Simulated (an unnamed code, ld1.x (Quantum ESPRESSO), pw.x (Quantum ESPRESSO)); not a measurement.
**pw.x on diamond Ca: one setting changed**

Potential: norm-conserving Troullier–Martins (Kleinman–Bylander form), ld1.x (Quantum ESPRESSO) 7.5, PBEsol; core [Ar], reference 3d0 4s0.5 4p0; waves: 4p (bound, empty): rc 3.85 bohr; 3d (bound, empty): rc 3.05 bohr; 4s (bound): rc 2.70 bohr; local part: the s channel; core correction: Bessel-smoothed model core, default radius (core density twice the valence density).

The reference run (k-mesh 8³, cutoffs 50/200 Ry, Fermi–Dirac 0.01 Ry, mixing_beta 0.4, conv_thr 1e-9, no spin) gives 0.05 GPa at 74.549 Å³/atom, where all-electron LAPW gives -0.01 GPa. This run, with its own iteration cap, changes k-mesh points per axis to 1, a wrong or extreme entry chosen on purpose.

```
&control
  calculation='scf', prefix='x', pseudo_dir='./', outdir='./tmp', tstress=.true., disk_io='none'
/
&system
  ibrav=0, nat=2, ntyp=1, ecutwfc=50, ecutrho=200, nbnd=9,
  occupations='smearing', smearing='fd', degauss=0.01
/
&electrons
  conv_thr=1e-09, mixing_beta=0.4, electron_maxstep=70
/
ATOMIC_SPECIES
Ca 1.0 Ca.UPF
CELL_PARAMETERS angstrom
  0.00000000 4.20869326 4.20869326
  4.20869326 0.00000000 4.20869326
  4.20869326 4.20869326 0.00000000
ATOMIC_POSITIONS crystal
Ca 0.0000 0.0000 0.0000
Ca 0.2500 0.2500 0.2500
K_POINTS automatic
1 1 1 0 0 0
```

```bash
pw.x < Ca.scf.in > Ca.scf.out
```

Q: How does the run end?

A: It converges in 13 iterations; the free energy moves by -72.3 meV/atom and the pressure by -1.66 GPa. The result is not a property of the crystal.

```
Message from routine setup:
     using ibrav=0 with symmetry is DISCOURAGED, use correct ibrav instead
     lattice parameter (alat)  =      11.2476  a.u.
     unit-cell volume          =    1006.1632 (a.u.)^3
     number of electrons       =         4.00
     number of Kohn-Sham states=            9
     kinetic-energy cutoff     =      50.0000  Ry
     charge density cutoff     =     200.0000  Ry
     scf convergence threshold =      1.0E-09
     Exchange-correlation= PBESOL
     number of k points=     1  Fermi-Dirac smearing, width (Ry)=  0.0100
     iteration #  1     ecut=    50.00 Ry     beta= 0.40
     total energy              =      -8.07874800 Ry
     estimated scf accuracy    <       0.03393971 Ry
     iteration #  2     ecut=    50.00 Ry     beta= 0.40
     total energy              =      -8.08862215 Ry
     estimated scf accuracy    <       0.01046221 Ry
     iteration #  3     ecut=    50.00 Ry     beta= 0.40
     total energy              =      -8.09232783 Ry
     estimated scf accuracy    <       0.00213574 Ry
     iteration #  4     ecut=    50.00 Ry     beta= 0.40
     total energy              =      -8.09266163 Ry
     estimated scf accuracy    <       0.00036919 Ry
     iteration #  5     ecut=    50.00 Ry     beta= 0.40
     total energy              =      -8.09269000 Ry
     estimated scf accuracy    <       0.00006958 Ry
     iteration #  6     ecut=    50.00 Ry     beta= 0.40
     total energy              =      -8.09265800 Ry
     estimated scf accuracy    <       0.00011812 Ry
     iteration #  7     ecut=    50.00 Ry     beta= 0.40
     total energy              =      -8.09266041 Ry
     estimated scf accuracy    <       0.00000777 Ry
     iteration #  8     ecut=    50.00 Ry     beta= 0.40
     total energy              =      -8.09266568 Ry
     estimated scf accuracy    <       0.00000017 Ry
     iteration #  9     ecut=    50.00 Ry     beta= 0.40
     total energy              =      -8.09266593 Ry
     estimated scf accuracy    <       0.00000007 Ry
     iteration # 10     ecut=    50.00 Ry     beta= 0.40
     total energy              =      -8.09266581 Ry
     estimated scf accuracy    <       0.00000025 Ry
     iteration # 11     ecut=    50.00 Ry     beta= 0.40
     total energy              =      -8.09266583 Ry
     estimated scf accuracy    <       0.00000001 Ry
     iteration # 12     ecut=    50.00 Ry     beta= 0.40
     total energy              =      -8.09266583 Ry
     estimated scf accuracy    <          8.8E-09 Ry
     iteration # 13     ecut=    50.00 Ry     beta= 0.40
     the Fermi energy is     1.4004 ev
!    total energy              =      -8.09266583 Ry
     estimated scf accuracy    <          4.6E-10 Ry
     smearing contrib. (-TS)   =      -0.04416868 Ry
     The total energy is F=E-TS. E is the sum of the following terms:
     one-electron contribution =       1.58769836 Ry
     hartree contribution      =       0.16121301 Ry
     xc contribution           =      -7.08818679 Ry
     ewald contribution        =      -2.70922172 Ry
     convergence has been achieved in  13 iterations
          total   stress  (Ry/bohr**3)                   (kbar)     P=      -16.10
     Message from routine punch:
     Nothing written, as per user request (disk_io='none')
```

The run took about 3.9 s on one core of a shared host (Neoverse-V1, 32 threads, 247 GiB, load 21).
